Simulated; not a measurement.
Computed with DFT PBE, scalar-relativistic, plane waves, PAW. All cells share a 420 eV cutoff and Γ-centred k meshes spaced about 0.3 Å⁻¹ or finer (0.25 for metals, 2π included). No spin polarisation.

These are static total energies at zero pressure.

Compare these two cells of Al₄B₃P, each relaxed at this level.

1.

```cif
data_structure
_symmetry_space_group_name_H-M 'P3m1'
_symmetry_Int_Tables_number 156
_cell_length_a 3.1027
_cell_length_b 3.1027
_cell_length_c 11.6572
_cell_angle_alpha 90.000
_cell_angle_beta 90.000
_cell_angle_gamma 120.000
_cell_volume 97.19
loop_
_atom_site_label
_atom_site_type_symbol
_atom_site_symmetry_multiplicity
_atom_site_Wyckoff_symbol
_atom_site_fract_x
_atom_site_fract_y
_atom_site_fract_z
_atom_site_occupancy
Al1 Al 1 a 0.00000 0.00000 0.27414 1
Al2 Al 1 c 0.66667 0.33333 0.49207 1
Al3 Al 1 a 0.00000 0.00000 0.98263 1
Al4 Al 1 b 0.33333 0.66667 0.79967 1
B1 B 1 b 0.33333 0.66667 0.38463 1
B2 B 1 b 0.33333 0.66667 0.11538 1
B3 B 1 c 0.66667 0.33333 0.11887 1
P1 P 1 a 0.00000 0.00000 0.65161 1
```

2.

```cif
data_structure
_symmetry_space_group_name_H-M 'P-3m1'
_symmetry_Int_Tables_number 164
_cell_length_a 3.5093
_cell_length_b 3.5093
_cell_length_c 9.6093
_cell_angle_alpha 90.000
_cell_angle_beta 90.000
_cell_angle_gamma 120.000
_cell_volume 102.49
loop_
_atom_site_label
_atom_site_type_symbol
_atom_site_symmetry_multiplicity
_atom_site_Wyckoff_symbol
_atom_site_fract_x
_atom_site_fract_y
_atom_site_fract_z
_atom_site_occupancy
Al1 Al 2 d 0.66667 0.33333 0.33550 1
Al2 Al 2 d 0.66667 0.33333 0.87399 1
B1 B 1 a 0.00000 0.00000 0.00000 1
B2 B 2 c 0.00000 0.00000 0.81937 1
P1 P 1 b 0.00000 0.00000 0.50000 1
```

Problem. Which is lower in energy, and by how much?

Solution. Cell 2 is lower, by 7 meV/atom. Cell 1 has space group P3m1 (No. 156), 12.1 Å³/atom and no gap on its mesh; cell 2 has space group P-3m1 (No. 164), 12.8 Å³/atom and no gap. Counting B or P atoms around Al (for each partner element, those within 1.25 times its shortest distance or 1.15 times the sum of covalent radii, where it is the nearest in units of that sum or under 1.3; a plus sign parts groups by distance over the sum of covalent radii; a slash parts the counts of unlike sites), cell 1 has Al 3/6/3+6 and cell 2 has Al 6. Cell 1 holds B–B nets (shortest 1.79 Å); cell 2 holds B–B units of three or more atoms (shortest 1.74 Å). The lower one is the more open, so pressure narrows the difference. Even the lower one lies +0.12 eV/atom against the reference forms of the elements (uncorrected), so neither is stable at this level. Both come from trial cells of a structure search, whose lowest cell (P-3m1, 11.9 Å³/atom) lies 97 meV/atom below the lower of the two.

The k mesh leaves some 4 meV/atom of noise in the energy of each metallic cell. With atoms moved at random, cell 2 (by 68 meV/atom) fell into a lower structure. Cell 1 had no clear such test and can be a saddle point. Some types were kept out of the candidates beforehand, so the set may lack a known form.

Run times: 3 of the runs behind this (PBE cell relaxation; inputs of 8 to 16 atoms) took 59 s to 2.1 min of wall time each, on one thread of Arm Neoverse V1. Launch command: `dft run input.yaml --threads 1 --pin off --max-ram 2560MiB --backend cpu --events-out ev --progress --plain --runs-dir out`. The hosts were shared, and the program was a development build.
